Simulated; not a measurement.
**ScB₂ (AlB2-type structure)**

**The experiment.** The Crystallography Open Database holds a cell as deposited of hexagonal ScB2 (space group P6/mmm), temperature not stated (1967): a, c = 3.150, 3.520 Å, 10.08 Å³/atom.

Level of theory: DFT, PBE, scalar-relativistic, no spin polarisation; plane waves to 420 eV with PAW datasets, 12×12×10 k-mesh, Gaussian smearing of 0.05 eV; PAW files: the program's generated set soft_2.

Space group P6/mmm (No. 191). a = 3.144 Å, b = 3.144 Å, c = 3.520 Å, α = 90.00°, β = 90.00°, γ = 120.00°
| atom | site | symmetry | x | y | z |
| --- | --- | --- | --- | --- | --- |
| Sc | 1a | 6/mmm | 0.0000 | 0.0000 | 0.0000 |
| B | 2d | -6m2 | 0.3333 | 0.6667 | 0.5000 |

The start was a prototype's sites filled with these elements; the Crystallography Open Database holds the compound in this structure.

The cell above was scaled in volume, and shape and atoms were relaxed at each volume within its symmetry. Energies are counted from the cell above.

The cell is relaxed to zero pressure at this level.

```tsv
V (Å³/atom)	ΔE (meV/atom)	P (GPa)
9.49	19.6	12.0
9.64	10.1	8.4
9.84	2.4	4.0
10.04	0.0	0.0
10.24	2.3	-3.6
10.44	9.0	-6.9
10.75	?	?
11.05	51.0	-15.1
```

(1) Fill in the withheld row.

(2) What do the points give for the equilibrium volume, the bulk modulus and its pressure derivative (third-order Birch–Murnaghan)?

Answers:

(1) ΔE (meV/atom): 26.2, P (GPa): -11.3.

(2) V0 = 10.04 Å³/atom, B0 = 190 GPa, B0′ = 3.8.

B0·V0 = 189.8 GPa × 10.04 Å³ = 11.90 eV/atom sets the scale: near the minimum ΔE ≈ ½ B0 V0 x², with x = V/V0 − 1, and a pressure of 1.9 GPa squeezes the volume by about 1 %. At the ends of the curve: x = −5.5 % predicts 17.9 meV/atom and the run gives 19.6; x = +10.0 % predicts 59.6 meV/atom and the run gives 51.0. The lopsidedness is anharmonic: atoms resist being pushed together more than being pulled apart.

**Comparison.** The computed cell (3.144, 3.520 Å, 10.04 Å³/atom) differs from the database's by −0.4 % in volume, about −0.1 % in length. Agreement this close is partly luck: the calculation is for a static lattice, the crystal has zero-point motion and thermal expansion, roughly 0.7 to 1.6 % in volume at 300 K (room temperature assumed) by Grüneisen's rule, γ·3k_BT/(B0·V0) with γ of 1 to 2.5.

The cell is a metal with an odd number of electrons, and spin polarisation wasn't tried.

Wall-clock times with 3 atoms in the input, where recorded: PBE fixed-volume relaxation (7 runs), 6.3 to 7 s each; PBE single point, 14 s. They ran on 2 threads of Arm Neoverse V1. Launch command: `dft run input.yaml --threads 2 --pin off --max-ram 2662MiB --backend cpu --events-out ev --progress --plain --runs-dir out`. This isn't a like-for-like benchmark. The hosts were shared, so the times are rough. The program was a development build.
